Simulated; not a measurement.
**YSb: the band gap up the ladder of functionals**

The task here is to estimate one member of a computed series from the others.

Code: an electronic-structure code. PAW datasets, plane waves. The calculation is spin-unpolarised, and the structure need not be a phase that has been made.

## The system as given

The cell was relaxed beforehand with r2SCAN.

It is cubic, F-43m (No. 216); a = 6.937 Å in the conventional setting, 41.72 Å³ an atom. Around Y lie 4 Sb at 3.00 Å; around Sb lie 4 Y at 3.00 Å.

Coordinates:

```
CELL_PARAMETERS angstrom
0.00000 3.46826 3.46826
3.46826 0.00000 3.46826
3.46826 3.46826 0.00000
ATOMIC_POSITIONS crystal
Y 0.00000 0.00000 0.00000
Sb 0.25000 0.25000 0.25000
```

The first run:

input.yaml

```yaml
crystal:
  lattice:
    - [0.0, 3.4682596666, 3.4682596666]
    - [3.4682596666, 0.0, 3.4682596666]
    - [3.4682596666, 3.4682596666, 0.0]
  atoms:
    - { symbol: "Y", position: [0.0, 0.0, 0.0] }
    - { symbol: Sb, position: [0.25, 0.25, 0.25] }
kpoints:
  mp_grid: { grid: [6, 6, 6] }
  band_path:
    path:
      - [[0.0, 0.0, 0.0], [-0.5, -0.5, -9.439248631328e-34], [-0.375, -0.375, 0.25]]
      - [[-0.375, -5.276290910516e-18, 0.375], [0.0, 0.0, 0.0], [-1.95157430459e-18, -1.95157430459e-18, 0.5], [-0.5, -0.25, 0.25], [-0.5, -0.5, -9.439248631328e-34]]
    npoints: 10
hamiltonian:
  xc: pbe
scf:
  occupations: { method: fermi_dirac, width: 0.02 }
  n_extra_bands: 4
output:
  forces: true
  stress: true
  eigenvalues: true
  write_density: true
  write_potential: true
  elf: true
  volumetric_format: npy
```

On the command line:

```console
dft run input.yaml --threads 2 --pin off --max-ram 2211MiB --backend cpu --events-out ev --progress --plain --runs-dir out
```

Steps of the session up to this table: PBE bands along the symmetry lines; r2SCAN at the same geometry; HSE06 at the same geometry; PBE+SOC at the same geometry; PBE0 at the same geometry; LDA at the same geometry; G0W0 on PBE; One-shot GW from PBE; Single point with DDH-PBE0; HSE06+SOC; Single point with LC-ωPBE; Single point with Hartree-Fock.

One table of the session follows, with a row left open; its other results are not shown here.

| level | gap (eV) |
| --- | --- |
| PBE | ? |
| r2SCAN | 1.75 |
| HSE06 | 2.10 |
| PBE+SOC | 1.32 |
| PBE0 | 2.77 |
| LDA | 1.38 |
| G0W0@PBE (249 empty bands) | 2.15 |
| G0W0@PBE (618 empty bands) | 2.20 |
| DDH-PBE0 | 2.12 |
| HSE06+SOC | 1.95 |
| LC-ωPBE | 6.44 |
| Hartree-Fock | 7.16 |

Q: Estimate the row for PBE from the others.

The run gave: gap (eV): 1.46. In the column «gap (eV)» it lies between LDA (1.38) and r2SCAN (1.75).

Meshes: PBE 6×6×6, r2SCAN 6×6×6, HSE06 4×4×4, PBE+SOC 6×6×6, PBE0 4×4×4, LDA 6×6×6, DDH-PBE0 4×4×4, HSE06+SOC 4×4×4, LC-ωPBE 4×4×4, Hartree-Fock 4×4×4.

Against G0W0@PBE, PBE is short by 0.74 eV, at 66 % of it, and r2SCAN 79 %. PBE0 lies 0.67 eV above HSE06, which differs from it by screening the long-range exchange. Hartree-Fock lies above G0W0@PBE by 5.0 eV. The levels disagree on whether the gap is direct. G0W0 values are finite-basis, finite-mesh values.

To keep in mind: Warnings in the runs' records: stress exchange threshold loose, stress scf threshold loose.

Time and hardware: 12 timed runs behind this (inputs of 2 atoms) needed 1.8 s to 9.9 min of wall time each (median 43 s), on 2 threads of Arm Neoverse V1. For example: LDA single point, 1.8 s; PBE band structure, 3.4 s; r2SCAN single point, 3.9 s; LC-wPBE single point, 25 s; HSE06 single point, 43 s; PBE0 single point, 43 s. Each time covers all that its run computed. The hosts were shared, and the program was a development build.
